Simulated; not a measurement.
## Br started on a Se site in zincblende ZnSe, 64 atoms, charge +1

All numbers come from an electronic-structure code (PAW, plane waves, no spin–orbit coupling) at the single k point (¼, ¼, ¼) without its symmetry partners. The atoms were relaxed with PBEsol in a fixed cell; other functionals are single points on those atoms unless said otherwise. The valence top and gap of the host come from its small cell on a dense mesh, with the band extrema sought between the mesh points, lined up by the mean potential, PBEsol gap 1.24 eV, HSE06 gap 2.50 eV, r²SCAN gap 1.94 eV. The charge correction uses an assumed dielectric constant of 8.6.

Cell: a = 11.267 Å, b = 11.267 Å, c = 11.267 Å, α = 90.00°, β = 90.00°, γ = 90.00°.

Nearest atoms after relaxation, from the placed atom (for vacancies from the middle of the vacant sites): Zn at 2.65 Å, Zn at 2.66 Å, Zn at 2.66 Å, Zn at 2.67 Å.

Chemical potentials μ are those of reference phases of the elements at zero temperature by the same functional (the usual solids, diamond for C, grey Sn, and the molecules H2, N2, O2, F2, Cl2, Br2 and S8).

| functional | E(defect) − E(host) − Σ nμ + q·E_VBM (eV) | monopole (eV) | alignment (eV) | formation energy at E_F = VBM (eV) | moment (μB) | wall time, shared host |
| --- | --- | --- | --- | --- | --- | --- |
| PBEsol | -0.76 | 0.21 | -0.07 | -0.62 | 0 (no spin) | 4.1 s on NVIDIA GB200 (relaxation) |

(1) Estimate the formation energy and moment that HSE06 gives on these atoms.

(2) How does the monopole term follow by hand for this cubic cell?

HSE06 one-electron levels near the gap (the ten most localised at most), from the host's valence top, not corrected for the charge's images:

```csv
level (eV),spin,filling,atoms sharing it,element of the atom with most weight
-0.17,both,2.00,46.2,spread
-0.17,both,2.00,46.2,spread
```

r²SCAN one-electron levels near the gap (the ten most localised at most), from the host's valence top, not corrected for the charge's images:

```csv
level (eV),spin,filling,atoms sharing it,element of the atom with most weight
-0.15,both,2.00,47.9,spread
-0.15,both,2.00,47.9,spread
```

All elements are taken at their own reference at once; growth conditions shift these energies, within the limits that competing phases set.

One k point and a cell of this size can leave errors of several tenths of an eV in such numbers.

Results:

(1) -0.87 eV at E_F = VBM (-1.02 eV before the monopole term 0.21 eV and the alignment -0.06 eV), moment 0 (no spin). r²SCAN gives -0.64 eV.

(2) q²·α·e²/(4πε₀)/(2εL) with the Madelung constant α = 2.837 and e²/4πε₀ = 14.40 eV·Å: 1 × 2.837 × 14.40 / (2 × 8.6 × 11.267) = 0.21 eV.
